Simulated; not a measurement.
Two states of Mn3Sn2

```
CELL_PARAMETERS angstrom
2.13678 3.71325 -0.00282
-2.15096 3.72144 -0.00095
-0.00233 -0.00271 5.34394
ATOMIC_POSITIONS crystal
Mn 0.67239 0.65355 0.27993
Mn 0.93002 0.98990 0.03266
Mn 0.97831 0.00222 0.44707
Sn 0.32558 0.33310 0.24482
Sn 0.68007 0.64428 0.73868
```

Method: r2SCAN; PAW, plane waves to 500 eV, 5×5×4 Γ-centred mesh, fermi-dirac occupations (width 0.0638 eV), atoms fixed.

State A: Mn1 up, Mn2 up, Mn3 down (collinear spin). State B: Mn1 up, Mn2 up, Mn3 up (collinear spin).

Q: Which state is lower, and how do they differ?

A: State A is lower by 7.4 meV an atom at zero smearing. So small a gap isn't resolved on this mesh where a state is a metal.

| state | free energy (meV/atom) | largest moment in a small sphere (μB) | net moment (μB/cell) | gap on mesh (eV) | pressure (GPa) | largest force (eV/Å) |
| --- | --- | --- | --- | --- | --- | --- |
| A | 0.0 | 3.22 | 0.38 | metal | 11.8 | 3.10 |
| B | 7.1 | 3.22 | 9.19 | metal | 16.2 | 4.11 |

Origin: a cell with a point defect, so it need not be a known compound. Caveats: the k mesh is coarse if the cell is a metal; atoms or cell far from equilibrium.

Timing: of two timed runs behind this (inputs of 5 atoms), the shorter needed 3.6 min of wall time and the longer 3.9 min, on one thread (processor not recorded). The program was a development build.
